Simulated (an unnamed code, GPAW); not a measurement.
**MgTe (110), 8 units: converging a work function**

Aim: the settings at which the work function of MgTe (110), 8 units stops moving. Where a layer proves gapped, the work function hangs on where the smearing puts the Fermi level, and the band edges take its place.

Main program and level: GPAW 26.7.0 and the unnamed code; unnamed-code plane waves; layer without images along its normal, relaxation of atoms and in-plane cell, in the first sound run; inputs show where later runs differ.

Report form: the programs' logs are mostly left out.

### Step 1. The structure

The cell holds 16 atoms: 8 Mg and 8 Te. Its edges and angles: a = 4.540 Å, b = 6.420 Å, c = 33.889 Å, α = 90.0°, β = 90.0°, γ = 90.0°. It derives from MgTe (zincblende MgTe). Vacuum lies along c.

### Step 2. Relaxation

The atoms are relaxed first, since the surface dipole, and with it the work function, follows the positions of the outer layers.

Input file input.yaml:

```yaml
crystal:
  lattice:
    - [4.53962554, 0.0, 0.0]
    - [0.0, 6.42, 0.0]
    - [0.0, 0.0, 33.8886893733]
  atoms:
    - { symbol: Mg, position: [0.5, 0.5, 0.265575334] }
    - { symbol: Te, position: [0.0, 0.75, 0.265575334] }
    - { symbol: Mg, position: [0.0, 0.0, 0.33255381] }
    - { symbol: Te, position: [0.5, 0.25, 0.33255381] }
    - { symbol: Mg, position: [0.5, 0.5, 0.399532286] }
    - { symbol: Te, position: [0.0, 0.75, 0.399532286] }
    - { symbol: Mg, position: [0.0, 0.0, 0.466510762] }
    - { symbol: Te, position: [0.5, 0.25, 0.466510762] }
    - { symbol: Mg, position: [0.5, 0.5, 0.533489238] }
    - { symbol: Te, position: [0.0, 0.75, 0.533489238] }
    - { symbol: Mg, position: [0.0, 0.0, 0.600467714] }
    - { symbol: Te, position: [0.5, 0.25, 0.600467714] }
    - { symbol: Mg, position: [0.5, 0.5, 0.66744619] }
    - { symbol: Te, position: [0.0, 0.75, 0.66744619] }
    - { symbol: Mg, position: [0.0, 0.0, 0.734424666] }
    - { symbol: Te, position: [0.5, 0.25, 0.734424666] }
  periodic: [true, true, false]
kpoints:
  mp_grid: { grid: [6, 5, 1] }
hamiltonian:
  xc: pbe
scf:
  occupations: { method: fermi_dirac, width: 0.05 }
relax:
  f_tol: 0.01
  max_steps: 90
  cell: {}
```

Run with:

```bash
> dft run input.yaml --threads 4 --pin off --max-ram 8192MiB --backend cpu --events-out ev --progress --plain --runs-dir out
```

Run time: 13 min. Hardware: 4 threads of Arm Neoverse N1, shared host; peak memory 4.6 GiB; 50 min of CPU time.

The steps of the relaxation:

```csv
step,energy less that of the first step (eV),largest force component (eV/Å),volume (Å³)
1,0.0000,0.6967,1619.77
2,-0.4771,0.3566,1636.16
3,-0.6965,0.1873,1651.20
4,-0.7550,0.0715,1656.98
5,-0.7579,0.0559,1651.42
6,-0.7593,0.0044,1654.07
7*,-0.7601,0.0044,1654.07
```

Relaxation steps marked * repeat the geometry before them on a plane-wave basis chosen anew for their cell, so energy and pressure can jump there.

The run keeps the 4 symmetry operations that it works with, so distortions that break them were not tested.

```csv
cell as run,before,after,change
a (Å),4.540,4.583,+1.0 %
b (Å),6.420,6.494,+1.1 %
```

The atoms that moved most (Å, along periodic axes as changes of fractional coordinates times the final cell, across vacuum about the mean position):

```csv
atom,dx,dy,dz,length
Mg15,0.000,0.399,-0.431,0.587
Mg1,0.000,0.399,0.431,0.587
Te2,0.000,0.077,-0.322,0.331
Te16,0.000,0.077,0.322,0.331
Mg13,0.000,-0.097,0.215,0.235
Mg3,0.000,-0.097,-0.215,0.235
Te6,0.000,-0.057,-0.108,0.123
Te12,0.000,-0.057,0.108,0.123
```

Numbers from this step:

```yaml
free_energy: -71243.0252 eV
gap_by_band_count: 2.433 eV
symmetry_operations: 4
```

The relaxation lowered the energy of the cell by 0.760 eV.

### Step 3. Plane waves, PBE

With the geometry fixed, the planar mean of the potential gives the vacuum level on each side.

This step: GPAW, PAW setups; slab in vacuum (GPAW 26.7.0).

The cell differs from the one that the last finished run ended in (c 55.577 → 34.533 Å).

Input file run.py:

```python
import json
import numpy as np
from ase import Atoms
from gpaw import GPAW, PW

slab = Atoms(
    ['Mg', 'Te', 'Mg', 'Te', 'Mg', 'Te', 'Mg', 'Te', 'Mg', 'Te', 'Mg', 'Te', 'Mg', 'Te', 'Mg', 'Te'],
    positions=[
        [2.29162, 3.64536, 9.75362],
        [0.00000, 4.94678, 9.00000],
        [0.00000, -0.09698, 11.37744],
        [2.29162, 1.54052, 11.54832],
        [2.29162, 3.16890, 13.85650],
        [0.00000, 4.81269, 13.75345],
        [0.00000, -0.08414, 16.07455],
        [2.29162, 1.54757, 16.14578],
        [2.29162, 3.16264, 18.45841],
        [0.00000, 4.79435, 18.38718],
        [-0.00000, -0.07788, 20.67646],
        [2.29162, 1.56591, 20.77951],
        [2.29162, 3.14980, 23.15552],
        [-0.00000, 4.78730, 22.98464],
        [0.00000, 0.39858, 24.77933],
        [2.29162, 1.70000, 25.53295]],
    cell=[[4.58325, 0.0, -0.0], [0.0, 6.49356, 0.0], [-0.0, 0.0, 34.533]],
    pbc=[True, True, False])

slab.calc = GPAW(mode=PW(400), xc='PBE', kpts={'size': (6, 5, 1), 'gamma': True},
                 occupations={'name': 'fermi-dirac', 'width': 0.05}, nbands='200%',
                 convergence={'density': 1e-05}, maxiter=200,
                 poissonsolver={'dipolelayer': 'xy'},
                 symmetry={'tolerance': 1e-3}, txt='slab.txt')
result = {}
energy = slab.get_potential_energy()
fermi = slab.calc.get_fermi_level()
v = slab.calc.get_electrostatic_potential().mean((0, 1)) - fermi
n = slab.calc.get_pseudo_density().mean((0, 1))
L = slab.cell[2, 2]
z = np.arange(len(v)) * L / len(v)
low, high = slab.positions[:, 2].min(), slab.positions[:, 2].max()
below, above = np.interp([low - 6.8, high + 6.8], z, v)
slopes = [np.interp(x, z, np.gradient(v, z)) for x in (low - 6.8, high + 6.8)]
eps = np.array([[slab.calc.get_eigenvalues(k, s) for k in range(len(slab.calc.get_ibz_k_points()))]
                for s in range(slab.calc.get_number_of_spins())]) - fermi
top, bottom = eps[eps < 0].max(), eps[eps > 0].min()
dipole = slab.get_dipole_moment()[2]
print(f'energy {energy:.4f} eV, Fermi level {fermi:.4f} eV, dipole {dipole:.5f} e A')
print(f'potential 6.8 A off the faces, from the Fermi level: lower {below:.4f} eV, upper {above:.4f} eV')
print(f'slope of the potential there: lower {slopes[0]:.5f}, upper {slopes[1]:.5f} eV/A')
print(f'nearest levels on the mesh: {top:.4f} and {bottom:.4f} eV')
print('magnetic moment', round(slab.get_magnetic_moment(), 3))
result.update(energy=energy, fermi=fermi, dipole=dipole, below=below, above=above, slopes=slopes, edges=[top, bottom],
              z=z.tolist(), v=v.tolist(), n=n.tolist(), positions=slab.positions.tolist(),
              forces=slab.get_forces(apply_constraint=False).tolist(), moments=slab.get_magnetic_moments().tolist())
json.dump(result, open('result.json', 'w'))
```

Run with:

```bash
> OMP_NUM_THREADS=1 OPENBLAS_NUM_THREADS=1 python run.py
```

This step gave:

```
dipole along the normal                    : -0.003915 e·Å
levels nearest the Fermi level on the mesh : -1.410, 1.031 eV from the Fermi level
upper work function                        : 4.397 eV
lower work function                        : 4.397 eV
upper ionisation energy                    : 5.807 eV
```

The electrostatic potential energy of an electron (without an applied field's), less the Fermi level, planar mean oscillates, so the rows of the table below give means over windows of 2.27 Å about each position, cut where the curve ends. Its maxima inside the range that stand out by 2 % of the span (Å: eV): 10.4: -0.176, 12.6: 0.959, 15.0: 0.968, 17.3: 0.934, 19.5: 0.968, 21.9: 0.959, 24.2: -0.176. Its minima: 9.1: -6.64, 11.5: -9.27, 13.8: -9.22, 16.1: -9.26, 18.5: -9.26, 20.7: -9.22, 23.0: -9.27, 25.5: -6.64.

The electrostatic potential energy of an electron (without an applied field's), less the Fermi level, planar mean by z; means over each step:

```csv
z (Å),"electrostatic potential energy of an electron (without an applied field's), less the Fermi level, planar mean (eV)"
1.14,4.40
3.41,4.40
5.68,4.39
7.95,1.10
10.22,-3.24
12.49,-3.41
14.76,-3.17
17.03,-3.39
19.30,-3.21
21.57,-3.40
23.84,-3.85
26.11,-0.977
28.38,4.36
30.65,4.40
32.92,4.40
```

The pseudo valence density, planar mean oscillates, so the rows of the table below give means over windows of 2 Å about each position, cut where the curve ends. Its maxima inside the range that stand out by 2 % of the span (Å: e/Å³): 8.4: 0.118, 9.7: 0.566, 11.4: 0.502, 13.8: 0.500, 16.0: 0.487, 18.6: 0.487, 20.7: 0.500, 23.1: 0.502, 24.8: 0.566, 26.1: 0.118. Its minima: 8.8: 0.0731, 10.6: 0.120, 12.7: 0.119, 14.9: 0.104, 17.3: 0.115, 19.6: 0.104, 21.8: 0.119, 24.0: 0.120, 25.7: 0.0731.

Pseudo valence density, planar mean against z; means over each step:

z (Å), pseudo valence density, planar mean (e/Å³) and a bar:
```
        4      0.000 
        6      0.001 
        8      0.058 ######
       10      0.258 ########################
       12      0.243 #######################
       14      0.249 ########################
       16      0.250 ########################
       18      0.248 #######################
       20      0.233 ######################
       22      0.180 #################
       24      0.317 ##############################
       26      0.111 ##########
       28      0.004 
       30      0.000
```

The layer is gapped, so the Fermi level lies somewhere inside the gap, set by smearing and numerics, and these work functions are no property of the material; the band edges below the vacuum level are. The potential is flat to 9.0e-5 eV/Å where it is read, so the vacuum is wide enough. The geometry is the other program's minimum; here the largest force on a free atom is 0.0090 eV/Å.

### Step 4. Cutoff 200

The cutoff limits how sharply the smooth valence waves can vary, which tells mostly near the atoms.

Changes to run.py since step 3:

```diff
@@ -27,3 +27,3 @@
 
-slab.calc = GPAW(mode=PW(400), xc='PBE', kpts={'size': (6, 5, 1), 'gamma': True},
+slab.calc = GPAW(mode=PW(200), xc='PBE', kpts={'size': (6, 5, 1), 'gamma': True},
                  occupations={'name': 'fermi-dirac', 'width': 0.05}, nbands='200%',
```

The run finished. A setting was moved off its sound value on purpose, so it serves as a test and not as the result.

The fault put into the input: a cutoff under that of the base run: the energy of the cell lies 3.5 eV from the base value, and the gap on the mesh is 2.44 eV against 2.44 (ecut = 200).

Side by side:

```csv
quantity,this run,sound run,difference
dipole along the normal (e·Å),-0.0039038,-0.0039149,1.1e-5
upper work function (eV),4.3953,4.3971,-0.00181
lower work function (eV),4.3954,4.3971,-0.00174
upper ionisation energy (eV),5.8009,5.8069,-0.00607
```

### Step 5. Cutoff 300

Changes to run.py since step 4:

```diff
@@ -27,3 +27,3 @@
 
-slab.calc = GPAW(mode=PW(200), xc='PBE', kpts={'size': (6, 5, 1), 'gamma': True},
+slab.calc = GPAW(mode=PW(300), xc='PBE', kpts={'size': (6, 5, 1), 'gamma': True},
                  occupations={'name': 'fermi-dirac', 'width': 0.05}, nbands='200%',
```

The run finished. A setting was moved off its sound value on purpose, so it serves as a test and not as the result.

The fault put into the input: a cutoff under that of the base run: the energy of the cell lies 1.6 eV from the base value, and the gap on the mesh is 2.44 eV against 2.44 (ecut = 300).

The two runs compared:

```csv
quantity,this run,sound run,difference
dipole along the normal (e·Å),-0.0039139,-0.0039149,9.2e-7
upper work function (eV),4.3810,4.3971,-0.0161
lower work function (eV),4.3810,4.3971,-0.0161
upper ionisation energy (eV),5.8055,5.8069,-0.00147
```

### Step 6. Cutoff 700: ecut = 700

Changes to run.py since step 5:

```diff
@@ -27,3 +27,3 @@
 
-slab.calc = GPAW(mode=PW(300), xc='PBE', kpts={'size': (6, 5, 1), 'gamma': True},
+slab.calc = GPAW(mode=PW(700), xc='PBE', kpts={'size': (6, 5, 1), 'gamma': True},
                  occupations={'name': 'fermi-dirac', 'width': 0.05}, nbands='200%',
```

This step gave:

```
dipole along the normal                    : -0.003914 e·Å
levels nearest the Fermi level on the mesh : -1.400, 1.041 eV from the Fermi level
upper work function                        : 4.407 eV
lower work function                        : 4.407 eV
```

The electrostatic potential energy of an electron (without an applied field's), less the Fermi level, planar mean oscillates, so the rows of the table below give means over windows of 2.32 Å about each position, cut where the curve ends. Its maxima inside the range that stand out by 2 % of the span (Å: eV): 10.4: -0.156, 12.7: 0.932, 14.9: 0.999, 17.3: 0.945, 19.6: 0.999, 21.9: 0.972, 24.2: -0.216. Its minima: 9.1: -6.59, 11.5: -9.34, 13.7: -9.20, 16.1: -9.30, 18.5: -9.20, 20.7: -9.17, 23.0: -9.34, 25.5: -6.60.

Electrostatic potential energy of an electron (without an applied field's), less the Fermi level, planar mean against z; means over each step:

```csv
z (Å),"electrostatic potential energy of an electron (without an applied field's), less the Fermi level, planar mean (eV)"
1.16,4.41
3.48,4.41
5.80,4.39
8.12,0.268
10.44,-3.59
12.76,-3.50
15.08,-3.25
17.40,-3.49
19.72,-3.25
22.04,-3.50
24.36,-3.29
26.68,1.49
29.00,4.40
31.32,4.41
33.64,4.41
```

The pseudo valence density, planar mean oscillates, so the rows of the table below give means over windows of 1 Å about each position, cut where the curve ends. Its maxima inside the range that stand out by 2 % of the span (Å: e/Å³): 8.5: 0.121, 9.8: 0.569, 11.4: 0.533, 13.9: 0.512, 16.0: 0.495, 18.5: 0.494, 20.6: 0.512, 23.2: 0.533, 24.8: 0.569, 26.1: 0.121. Its minima: 9.0: 0.0624, 10.6: 0.118, 12.6: 0.118, 15.0: 0.105, 17.3: 0.115, 19.5: 0.105, 21.9: 0.118, 24.0: 0.118, 25.6: 0.0624.

Table of pseudo valence density, planar mean by z; means over each step:

```csv
z (Å),"pseudo valence density, planar mean (e/Å³)"
5,2.7e-5
6,4.1e-4
7,0.00626
8,0.0653
9,0.142
10,0.336
11,0.305
12,0.203
13,0.154
14,0.347
15,0.123
16,0.354
17,0.143
18,0.264
19,0.237
20,0.189
21,0.308
22,0.133
23,0.348
24,0.180
25,0.342
26,0.0942
27,0.0250
28,0.00175
29,1.1e-4
30,7.3e-6
```

The highest filled level lies 1.40 eV under the Fermi level, so the ionisation energy from the upper face is 4.407 + 1.40 = 5.807 eV, against 5.807 eV in the base run.

### Step 7. K mesh 2×2

The mesh in the plane samples the bands: a metal's Fermi level needs it dense, and band edges must lie on it.

Changes to run.py since step 6:

```diff
@@ -27,3 +27,3 @@
 
-slab.calc = GPAW(mode=PW(700), xc='PBE', kpts={'size': (6, 5, 1), 'gamma': True},
+slab.calc = GPAW(mode=PW(400), xc='PBE', kpts={'size': (2, 2, 1), 'gamma': True},
                  occupations={'name': 'fermi-dirac', 'width': 0.05}, nbands='200%',
```

The run finished with changed settings (kpts = [2, 2]); it serves as a test.

The two runs compared:

```csv
quantity,this run,sound run,difference
dipole along the normal (e·Å),-0.0039109,-0.0039149,4.0e-6
upper work function (eV),4.4333,4.3971,0.0362
lower work function (eV),4.4334,4.3971,0.0363
upper ionisation energy (eV),5.7417,5.8069,-0.0653
```

One result that differs is the upper ionisation energy, 5.74 eV against 5.81 eV.

### Step 8. K mesh 4×3

Changes to run.py since step 7:

```diff
@@ -27,3 +27,3 @@
 
-slab.calc = GPAW(mode=PW(400), xc='PBE', kpts={'size': (2, 2, 1), 'gamma': True},
+slab.calc = GPAW(mode=PW(400), xc='PBE', kpts={'size': (4, 3, 1), 'gamma': True},
                  occupations={'name': 'fermi-dirac', 'width': 0.05}, nbands='200%',
```

The run finished with changed settings (kpts = [4, 3]); it serves as a test.

The two runs compared:

```csv
quantity,this run,sound run,difference
dipole along the normal (e·Å),-0.0039163,-0.0039149,-1.5e-6
upper work function (eV),4.4213,4.3971,0.0242
lower work function (eV),4.4213,4.3971,0.0242
upper ionisation energy (eV),5.8018,5.8069,-0.00509
```

### Step 9. K mesh 9×8: kpts = [9, 8]

Changes to run.py since step 8:

```diff
@@ -27,3 +27,3 @@
 
-slab.calc = GPAW(mode=PW(400), xc='PBE', kpts={'size': (4, 3, 1), 'gamma': True},
+slab.calc = GPAW(mode=PW(400), xc='PBE', kpts={'size': (9, 8, 1), 'gamma': True},
                  occupations={'name': 'fermi-dirac', 'width': 0.05}, nbands='200%',
```

This step gave:

```yaml
dipole_along_the_normal: -0.003915 e·Å
levels_nearest_the_fermi_level_on_the_mesh: -1.425, 1.015 eV from the Fermi level
upper_work_function: 4.382 eV
lower_work_function: 4.382 eV
```

The electrostatic potential energy of an electron (without an applied field's), less the Fermi level, planar mean oscillates, so the rows of the table below give means over windows of 2.27 Å about each position, cut where the curve ends. Its maxima inside the range that stand out by 2 % of the span (Å: eV): 10.4: -0.192, 12.6: 0.944, 15.0: 0.953, 17.3: 0.919, 19.5: 0.953, 21.9: 0.944, 24.2: -0.192. Its minima: 9.1: -6.66, 11.5: -9.29, 13.8: -9.24, 16.1: -9.27, 18.5: -9.27, 20.7: -9.24, 23.0: -9.29, 25.5: -6.66.

Electrostatic potential energy of an electron (without an applied field's), less the Fermi level, planar mean against z; means over each step:

```csv
z (Å),"electrostatic potential energy of an electron (without an applied field's), less the Fermi level, planar mean (eV)"
1.14,4.38
3.41,4.38
5.68,4.37
7.95,1.08
10.22,-3.25
12.49,-3.43
14.76,-3.18
17.03,-3.41
19.30,-3.23
21.57,-3.41
23.84,-3.87
26.11,-0.992
28.38,4.34
30.65,4.38
32.92,4.38
```

The highest filled level lies 1.43 eV under the Fermi level, so the ionisation energy from the upper face is 4.382 + 1.43 = 5.807 eV, against 5.807 eV in the base run.

(Part 1 of 2 ends here.)

[Logs are printed without paths, hosts, clocks, repeated set-up lines and the standing remarks that a program may print on its own settings, such as how far it seeks lower states.]

[Hosts, paths, dates, database ids (printed as entryN), source tags and the programs' standing remarks are cut or masked in the printed files.]
